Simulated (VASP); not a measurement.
# CuO (P6_3mc) in VASP: settings compared

The runs below take CuO through single point, with HSE(alpha, omega).

All numbers are computed with VASP 6.6.1; they aren't measurements. Logs are shortened: lines on timing, memory, paths and dates and some standing lists are left out, and cuts for length are marked.

## (1) The structure

It takes space group P6_3mc (No. 186, hexagonal). The conventional cell has a = 3.288 Å, b = 3.288 Å, c = 5.385 Å, α = 90.00°, β = 90.00°, γ = 120.00°. Around Cu (site symmetry 3m) lie 4 O at 2.01 to 2.02 Å. O (site symmetry 3m) is surrounded by 4 Cu at 2.01 to 2.02 Å.

Measurements of this composition are mostly on another form, of space group No. 15.

## (2) Single point, HSE(alpha, omega)

Input file POSCAR:

```
CuO
1.0
    3.2880244300      0.0000000000      0.0000000000
   -1.6440122100      2.8475126800      0.0000000000
    0.0000000000      0.0000000000      5.3850248600
Cu O
2 2
Direct
    0.6666666667      0.3333333333      0.0000000000
    0.3333333333      0.6666666667      0.5000000000
    0.6666666667      0.3333333333      0.6252000000
    0.3333333333      0.6666666667      0.1252000000
```

Input file INCAR.step1:

```
SYSTEM = CuO
PREC     = Accurate       ! precision mode
ENCUT    = 520            ! plane-wave cutoff, eV
EDIFF    = 1E-5           ! SCF threshold, eV
ISMEAR   = -1             ! smearing method
SIGMA    = 0.05           ! smearing width, eV
LREAL    = .FALSE.        ! projectors in reciprocal space
LASPH    = .TRUE.         ! aspherical terms in the spheres
NELM     = 60             ! most SCF steps
ALGO     = Normal         ! electronic algorithm
ISIF     = 2              ! what is computed and relaxed
LWAVE    = .TRUE.         ! write WAVECAR
LCHARG   = .FALSE.        ! write CHGCAR
NBANDS   = 25             ! bands
GGA      = PE             ! functional
```

Input file INCAR.step2:

```
SYSTEM = CuO
PREC     = Accurate       ! precision mode
ENCUT    = 520            ! plane-wave cutoff, eV
EDIFF    = 1E-6           ! SCF threshold, eV
ISMEAR   = -1             ! smearing method
SIGMA    = 0.05           ! smearing width, eV
LREAL    = .FALSE.        ! projectors in reciprocal space
LASPH    = .TRUE.         ! aspherical terms in the spheres
NELM     = 60             ! most SCF steps
ALGO     = Normal         ! electronic algorithm
ISIF     = 2              ! what is computed and relaxed
LWAVE    = .FALSE.        ! write WAVECAR
LCHARG   = .FALSE.        ! write CHGCAR
GGA      = PE             ! functional
LHFCALC  = .TRUE.         ! exact exchange
HFSCREEN = 0.1            ! screening, 1/A
AEXX     = 0.25           ! exact-exchange fraction
PRECFOCK = Fast         
NBANDS   = 25             ! bands
ISTART   = 1
```

Input file KPOINTS:

```
Automatic mesh
0
G
  5 5 3
  0 0 0
```

Potentials or basis: VASP PAW PBE potentials, release 64 (Cu, O).

On the command line:

```
$ cat potpaw_PBE.64/Cu/POTCAR potpaw_PBE.64/O/POTCAR > POTCAR
$ cp INCAR.step1 INCAR
$ mpirun -np 1 vasp_std > vasp.out
$ cp INCAR.step2 INCAR
$ mpirun -np 1 vasp_std > vasp.out
```

OUTCAR:

```text
SYSTEM = CuO
   PREC = Accurate
   ENCUT = 520
   EDIFF = 1E-6
   ISMEAR = -1
   LREAL = .FALSE.
   LASPH = .TRUE.
   NELM = 60
   ISIF = 2
   GGA = PE
   LHFCALC = .TRUE.
   HFSCREEN = 0.1
   AEXX = 0.25
   PRECFOCK = Fast
   ISTART = 1

 ion  position               nearest neighbor table
   1  0.667  0.333  0.000-   4 2.01   4 2.01   4 2.01   3 2.02
   2  0.333  0.667  0.500-   3 2.01   3 2.01   3 2.01   4 2.02
   3  0.667  0.333  0.625-   2 2.01   2 2.01   2 2.01   1 2.02
   4  0.333  0.667  0.125-   1 2.01   1 2.01   1 2.01   2 2.02

  LATTYP: Found a hexagonal cell.
 ALAT       =     3.2880244300
 C/A-ratio  =     1.6377691148

  Lattice vectors:

 A1 = (   3.2880244300,   0.0000000000,   0.0000000000)
 A2 = (  -1.6440122100,   2.8475126800,   0.0000000000)
 A3 = (   0.0000000000,   0.0000000000,   5.3850248600)

Analysis of symmetry for initial positions (statically):
=====================================================================
 Subroutine PRICEL returns:
 Original cell was already a primitive cell.

 Routine SETGRP: Setting up the symmetry group for a
 hexagonal supercell.

 Subroutine GETGRP returns: Found 12 space group operations
 (whereof  6 operations were pure point group operations)
 out of a pool of 24 trial point group operations.

The static configuration has the point symmetry C_3v.
 The point group associated with its full space group is C_6v.

Analysis of symmetry for dynamics (positions and initial velocities):
=====================================================================
 Subroutine PRICEL returns:
 Original cell was already a primitive cell.

 Routine SETGRP: Setting up the symmetry group for a
 hexagonal supercell.

 Subroutine GETGRP returns: Found 12 space group operations
 (whereof  6 operations were pure point group operations)
 out of a pool of 24 trial point group operations.

The dynamic configuration has the point symmetry C_3v.
 The point group associated with its full space group is C_6v.

 Subroutine INISYM returns: Found 12 space group operations
 (whereof  6 operations are pure point group operations),
 and found     1 'primitive' translations

[... 86 lines left out ...]
   NSW    =      0    number of steps for IOM
   IBRION =     -1    ionic relax: 0-MD 1-quasi-New 2-CG
   NFREE  =      0    steps in history (QN), initial steepest desc. (CG)
   ISIF   =      2    stress and relaxation
   ISYM   =      3    0-nonsym 1-usesym 2-fastsym
   POTIM  = 0.5000    time-step for ionic-motion
   TEBEG  =    0.0;   TEEND  =   0.0 temperature during run
   PSTRESS=    0.0 pullay stress
   NELECT =      34.0000    total number of electrons
   NUPDOWN=      -1.0000    fix difference up-down
   EMIN   =  10.00;   EMAX   =-10.00  energy-range for DOS
   EFERMI =   0.00;   METHOD = LEGACY
   ISMEAR =    -1;   SIGMA  =   0.05  broadening in eV -4-tet -1-fermi 0-gaus
   EFERMI_NEDOS =   21; number of points for ismear=-14 and -15
   IALGO  =     38    algorithm
   IMIX   =      1    mixing-type and parameters
     AMIX     =   0.40;   BMIX     =  1.00
     AMIX_MAG =   1.60;   BMIX_MAG =  1.00
  volume/ion in A,a.u.               =      12.60        85.06
  Fermi-wavevector in a.u.,A,eV,Ry     =   1.435616  2.712921 28.041522  2.060994
  Thomas-Fermi vector in A             =   2.554895
   LORBIT       =      0    0 simple, 1 ext, 2 COOP (PROOUT), +10 PAW based schemes
   GGA     = PE    functional components
   LHFCALC =     T    Hartree Fock is set to
   PRECFOCK=fast      Normal, Fast or Accurate (Low or Medium for compatibility)
   ENCUT4O =  -1.0   cutoff for four orbital integrals eV
   NKREDX  =     1    reduce k-point grid by
   NKREDY  =     1    reduce k-point grid by
   NKREDZ  =     1    reduce k-point grid by
   AEXX    =    0.2500 exact exchange contribution
   HFSCREEN=    0.1000 screening length (either q_TF or 0.3 A-1)
   HFSCREENC=   0.1000 screening length for correlation (either q_TF or 0.3 A-1)
   ENCUTFOCK=  -1.0 apply spherical cutoff to Coloumb kernel
   IVDW    =     0    specifies the selected vdW correction
   LEPSILON=     F    determine dielectric tensor
   LRPA    =     F    only Hartree local field effects (RPA)
 non-spin polarized calculation
  energy-cutoff  :      520.00
  volume of cell :       50.42
 maximum number of plane-waves:      1368
  NGX = 14; NGY = 14; NGZ = 24

 number of electron      34.0000002 magnetization

 Free energy of the ion-electron system (eV)
  ---------------------------------------------------
  ext. energy  EPLUGINS =         0.00000000
  ---------------------------------------------------
  free energy    TOTEN  =       -22.22625374 eV

  energy without entropy =      -22.20859699  energy(sigma->0) =      -22.21742536

 E-fermi :   1.9832     XC(G=0):  -8.4589

 val. band max:        1.8578884488   @ k =   0.4000  -0.0000   0.3333
 cond. band min:       1.9972117236   @ k =   0.2000  -0.0000   0.3333
 fundamental gap:      0.1393232748
 Fermi energy:         1.9832240646

 k-point     1 :       0.0000    0.0000    0.0000
  band No.  band energies     occupation
      1     -18.2111      2.00000
      2     -17.6523      2.00000
      3      -3.9123      2.00000
      4      -3.1370      2.00000
      5      -3.0647      2.00000
      6      -3.0647      2.00000
[... 269 lines left out ...]
     24      14.7825      0.00000
     25      17.7084      0.00000

------------------------ aborting loop because EDIFF is reached ----------------------------------------

  FORCE on cell =-STRESS in cart. coord.  units (eV):
  Direction    XX          YY          ZZ          XY          YZ          ZX
  --------------------------------------------------------------------------------------
  -------------------------------------------------------------------------------------
  Total       -4.5349430     -4.5349429     -2.6644478     -0.0000000      0.0000000      0.0000000
  in kB     -144.1099594   -144.1099589    -84.6699662     -0.0000003      0.0000000      0.0000000
  external PRESSURE =    -124.2966281 kB  Pullay stress =       0.0000000 kB

 VOLUME and BASIS-vectors are now :
 -----------------------------------------------------------------------------
  energy-cutoff  :      520.00
  volume of cell :       50.42
      direct lattice vectors                 reciprocal lattice vectors
     3.288024430  0.000000000  0.000000000     0.304133993  0.175591843  0.000000000
    -1.644012210  2.847512680  0.000000000     0.000000000  0.351183686  0.000000000
     0.000000000  0.000000000  5.385024860     0.000000000  0.000000000  0.185700164

 POSITION                                       TOTAL-FORCE (eV/Angst)
 -----------------------------------------------------------------------------------
      1.64401      0.94917      0.00000        -0.000000      0.000000      0.230639
      0.00000      1.89834      2.69251        -0.000000     -0.000000      0.230639
      1.64401      0.94917      3.36672        -0.000000     -0.000000     -0.230639
      0.00000      1.89834      0.67421         0.000000      0.000000     -0.230639
 -----------------------------------------------------------------------------------
    total drift:                                0.000001      0.000002     -0.002299

  FREE ENERGIE OF THE ION-ELECTRON SYSTEM (eV)
  ---------------------------------------------------
  free  energy   TOTEN  =       -22.2262537369 eV

  energy  without entropy=      -22.2085969878  energy(sigma->0) =      -22.21742536
```

OUTCAR.step1:

```text
SYSTEM = CuO
   PREC = Accurate
   ENCUT = 520
   EDIFF = 1E-5
   ISMEAR = -1
   LREAL = .FALSE.
   LASPH = .TRUE.
[... 494 lines left out ...]
      0.00000      1.89834      2.69251         0.000000     -0.000000     -0.060340
      1.64401      0.94917      3.36672        -0.000000      0.000000      0.060340
      0.00000      1.89834      0.67421         0.000000     -0.000000      0.060340
 -----------------------------------------------------------------------------------
    total drift:                               -0.000000     -0.000000     -0.001086

  FREE ENERGIE OF THE ION-ELECTRON SYSTEM (eV)
  ---------------------------------------------------
  free  energy   TOTEN  =       -18.9775086737 eV

  energy  without entropy=      -18.9218566683  energy(sigma->0) =      -18.94968267
```

OSZICAR.step1:

```text
N       E                     dE             d eps       ncg     rms          rms(c)
DAV:   1     0.312517435145E+03    0.31252E+03   -0.16265E+04   500   0.198E+03
DAV:   2     0.174169433434E+02   -0.29510E+03   -0.27312E+03   518   0.389E+02
DAV:   3    -0.235300868476E+02   -0.40947E+02   -0.38648E+02   613   0.161E+02
DAV:   4    -0.250809722381E+02   -0.15509E+01   -0.15386E+01   606   0.327E+01
DAV:   5    -0.251128385790E+02   -0.31866E-01   -0.31840E-01   615   0.426E+00    0.167E+01
DAV:   6    -0.228789294099E+02    0.22339E+01   -0.39693E+01   720   0.145E+02    0.145E+01
DAV:   7    -0.188624411778E+02    0.40165E+01   -0.10085E+01   602   0.116E+02    0.249E+00
DAV:   8    -0.190266747680E+02   -0.16423E+00   -0.20188E+00   516   0.905E+00    0.162E+00
DAV:   9    -0.190004216221E+02    0.26253E-01   -0.10520E-01   875   0.861E+00    0.113E+00
DAV:  10    -0.189789984052E+02    0.21423E-01   -0.29780E-02   808   0.459E+00    0.574E-01
DAV:  11    -0.189772668912E+02    0.17315E-02   -0.15652E-02   676   0.101E+00    0.925E-02
DAV:  12    -0.189773455434E+02   -0.78652E-04   -0.47560E-04   677   0.225E-01    0.940E-02
DAV:  13    -0.189775631615E+02   -0.21762E-03   -0.20326E-04   695   0.177E-01    0.596E-02
DAV:  14    -0.189775087422E+02    0.54419E-04   -0.18717E-05   566   0.207E-01    0.241E-02
DAV:  15    -0.189775086737E+02    0.68535E-07   -0.46396E-05   495   0.545E-02
   1 F= -.18977509E+02 E0= -.18949683E+02  d E =-.556520E-01
```

Run time: 17 min. Hardware: 1 thread of Intel Xeon Platinum 8488C (Sapphire Rapids), shared host; peak memory 0.26 GiB.

What came out:

* Free energy: -22.2263 eV
* Pressure: -12.4 GPa
* Largest force: 0.231 eV/Å
* Band gap on the k mesh: none (metal or under the smearing width)

Forces in eV/Å, atoms in the order of the input:
```
Cu   0.000  0.000  0.231
Cu   0.000  0.000  0.231
O    0.000  0.000 -0.231
O    0.000  0.000 -0.231
```

Caveat: the k mesh is coarse (spacing up to 0.44 Å⁻¹), so the values aren't converged, least of all with exact exchange; the PAW data sets were made with another functional, which shifts forces and pressure a little; the run has no spin polarisation.

## (3) Single point, HSE(alpha, omega)

POSCAR is that of step 2.

INCAR.step1 is that of step 2.

Changes to INCAR.step2 since step 2:

```diff
@@ -15,3 +15,3 @@
 LHFCALC  = .TRUE.         ! exact exchange
-HFSCREEN = 0.1            ! screening, 1/A
+HFSCREEN = 0.15           ! screening, 1/A
 AEXX     = 0.25           ! exact-exchange fraction
```

KPOINTS is that of step 2.

Potentials or basis: VASP PAW PBE potentials, release 64 (Cu, O).

On the command line:

```
$ cat potpaw_PBE.64/Cu/POTCAR potpaw_PBE.64/O/POTCAR > POTCAR
$ cp INCAR.step1 INCAR
$ mpirun -np 1 vasp_std > vasp.out
$ cp INCAR.step2 INCAR
$ mpirun -np 1 vasp_std > vasp.out
```

Run time: 12 min. Hardware: 1 thread of Intel Xeon Platinum 8488C (Sapphire Rapids), shared host; peak memory 0.26 GiB.

The run converged. Its results:

```
Free energy            : -21.8923 eV
Pressure               : -12.2 GPa
Largest force          : 0.103 eV/Å
Band gap on the k mesh : none (metal or under the smearing width)
```

Forces in eV/Å, atoms in the order of the input:
```
Cu   0.000  0.000  0.103
Cu   0.000  0.000  0.103
O    0.000  0.000 -0.103
O    0.000  0.000 -0.103
```

Stress tensor (GPa, compression positive):
```
-13.87   0.00   0.00
  0.00 -13.87   0.00
  0.00   0.00  -8.91
```

Levels at points of the mesh, in eV from the Fermi level:
| k point | band 13 | band 14 | band 15 | band 16 | band 17 | band 18 | band 19 | band 20 | band 21 | band 22 |
| --- | --- | --- | --- | --- | --- | --- | --- | --- | --- | --- |
| (0.00, 0.00, 0.00) | -2.34 | 0.11 | 0.11 | 0.76 | 1.43 | 1.43 | 2.57 | 7.57 | 9.62 | 15.55 |

Caveat: the k mesh is coarse (spacing up to 0.44 Å⁻¹), so the values aren't converged, least of all with exact exchange; the PAW data sets were made with another functional, which shifts forces and pressure a little; the run has no spin polarisation.

## (4) Single point, HSE(alpha, omega)

POSCAR is that of step 3.

INCAR.step1 is that of step 3.

Changes to INCAR.step2 since step 3:

```diff
@@ -15,3 +15,3 @@
 LHFCALC  = .TRUE.         ! exact exchange
-HFSCREEN = 0.15           ! screening, 1/A
+HFSCREEN = 0.2            ! screening, 1/A
 AEXX     = 0.25           ! exact-exchange fraction
```

KPOINTS is that of step 3.

On the command line:

```
$ cat potpaw_PBE.64/Cu/POTCAR potpaw_PBE.64/O/POTCAR > POTCAR
$ cp INCAR.step1 INCAR
$ mpirun -np 1 vasp_std > vasp.out
$ cp INCAR.step2 INCAR
$ mpirun -np 1 vasp_std > vasp.out
```

Wall time 10 min (1 thread of Intel Xeon Platinum 8488C (Sapphire Rapids), shared host); peak memory 0.26 GiB.

Results (log left out):

| Property | Result |
| --- | --- |
| Free energy | -21.6070 eV |
| Pressure | -12.1 GPa |
| Largest force | 0.091 eV/Å |
| Band gap on the k mesh | none (metal or under the smearing width) |

Forces in eV/Å, atoms in the order of the input:
```
Cu   0.000  0.000  0.091
Cu   0.000  0.000  0.091
O    0.000  0.000 -0.091
O    0.000  0.000 -0.091
```

Stress tensor (GPa, compression positive):
```
-13.66   0.00   0.00
  0.00 -13.66   0.00
  0.00   0.00  -8.87
```

Levels at points of the mesh, in eV from the Fermi level:
```tsv
k point	band 14	band 15	band 16	band 17	band 18	band 19	band 20	band 21
(0.00, 0.00, 0.00)	0.07	0.07	0.70	1.30	1.30	2.47	7.45	9.50
```

Caveat: the k mesh is coarse (spacing up to 0.44 Å⁻¹), so the values aren't converged, least of all with exact exchange; the PAW data sets were made with another functional, which shifts forces and pressure a little; the run has no spin polarisation.

## (5) Single point, HSE(alpha, omega)

POSCAR is that of step 4.

INCAR.step1 is that of step 4.

Changes to INCAR.step2 since step 4:

```diff
@@ -15,3 +15,3 @@
 LHFCALC  = .TRUE.         ! exact exchange
-HFSCREEN = 0.2            ! screening, 1/A
+HFSCREEN = 0.3            ! screening, 1/A
 AEXX     = 0.25           ! exact-exchange fraction
```

KPOINTS is that of step 4.

On the command line:

```
$ cat potpaw_PBE.64/Cu/POTCAR potpaw_PBE.64/O/POTCAR > POTCAR
$ cp INCAR.step1 INCAR
$ mpirun -np 1 vasp_std > vasp.out
$ cp INCAR.step2 INCAR
$ mpirun -np 1 vasp_std > vasp.out
```

Wall time 11 min (1 thread of Intel Xeon Platinum 8488C (Sapphire Rapids), shared host); peak memory 0.26 GiB.

The run converged. Its results:

* Free energy: -21.1206 eV
* Pressure: -11.7 GPa
* Largest force: 0.076 eV/Å
* Band gap on the k mesh: none (metal or under the smearing width)

Forces in eV/Å, atoms in the order of the input:
```
Cu   0.000  0.000  0.076
Cu   0.000  0.000  0.076
O    0.000  0.000 -0.076
O    0.000  0.000 -0.076
```

Stress tensor (GPa, compression positive):
```
-13.19   0.00   0.00
  0.00 -13.19   0.00
  0.00   0.00  -8.81
```

Levels at points of the mesh, in eV from the Fermi level:
```
           k point  band 14  band 15  band 16  band 17  band 18  band 19  band 20  band 21
(0.00, 0.00, 0.00)     0.07     0.07     0.66     1.11     1.11     2.29     7.25     9.29
```

Caveat: the k mesh is coarse (spacing up to 0.44 Å⁻¹), so the values aren't converged, least of all with exact exchange; the PAW data sets were made with another functional, which shifts forces and pressure a little; the run has no spin polarisation.

## (6) Overview

| screening parameter | gap on the mesh (eV) | pressure (GPa) | largest force (eV/Å) |
| --- | --- | --- | --- |
| 0.1 | none | -12.4 | 0.23 |
| 0.15 | none | -12.2 | 0.10 |
| 0.2 | none | -12.1 | 0.09 |
| 0.3 | none | -11.7 | 0.08 |

Alike in all rows: task single point; level HSE(alpha, omega); potentials or basis VASP PAW PBE potentials, release 64 (Cu, O); no spin polarisation; cell as given; k mesh 5 × 5 × 3; cutoff (eV) 520; smearing fermi-dirac 0.05 eV; the mesh is coarse, so values aren't converged.

Caveats: all runs use coarse meshes; the PAW data sets were made with another functional, which shifts forces and pressure a little; the run has no spin polarisation.

Total energies depend on the potentials used, so only differences within one code and one set of settings carry meaning.
